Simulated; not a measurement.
Theory: DFT PBE, scalar-relativistic, plane waves, PAW. Settings: cutoff 420 eV, Γ-centred meshes spaced at most about 0.3 Å⁻¹, and about 0.25 Å⁻¹ or finer for metals (2π included), Gaussian smearing. No spin polarisation.

Temperature and zero-point effects are left out.

Compare these two cells of Al2BAs2, each relaxed at this level.

1.

```
Al B As
1.0
     3.97572    0.00000    0.00000
     0.00000    3.97572    0.00000
     0.00000    0.00000    5.57133
Al B As
2 1 2
Cartesian
  1.9879 0.0000 0.6486
  0.0000 1.9879 0.6486
  1.9879 1.9879 1.4059
  1.9879 0.0000 3.6452
  0.0000 1.9879 3.6452
```

2.

```
Al B As
1.0
     3.60431    0.00000    0.00000
    -1.80215    3.12142    0.00000
     0.00000    0.00000    7.76033
Al B As
2 1 2
Direct
  0.00000 0.00000 0.69470
  0.00000 0.00000 0.30530
  0.66667 0.33333 0.00000
  0.66667 0.33333 0.50000
  0.33333 0.66667 0.00000
```

Task: Which would you expect to be lower, and how large is the difference?

Result: They are level within the accuracy (2 meV/atom apart, with cell 1 the lower in these runs). Cell 1 has space group P4mm (No. 99), 17.6 Å³/atom and no gap on its mesh; cell 2 has space group P-6m2 (No. 187), 17.5 Å³/atom and no gap. Counting As or B atoms around Al (for each partner element, those within 1.25 times its shortest distance or 1.15 times the sum of covalent radii, where it is the nearest in units of that sum or under 1.3; a plus sign parts groups by distance over the sum of covalent radii), cell 1 has Al 3+1 and cell 2 has Al 3+3. Even the lower one lies +0.38 eV/atom against the reference forms of the elements (uncorrected), so neither is stable at this level. Both come from invented guesses. The lowest form computed isn't among them: it has space group P-3m1 (No. 164), 17.3 Å³/atom and lies 146 meV/atom below the best shown.

The k mesh leaves some 4 meV/atom of noise in the energy of each metallic cell. No dispersion correction is applied, so the spacing and binding between layers, chains or molecules are poorly described (P-6m2), and this can change margins and order among such cells. In P4mm, P-6m2 an odd number of electrons in the primitive cell allows no gap without spin; a larger cell or a magnetic state could open one. Cells relaxed within their symmetry can be saddle points. Some candidate types were left out of the draw beforehand, so a known form may be missing.
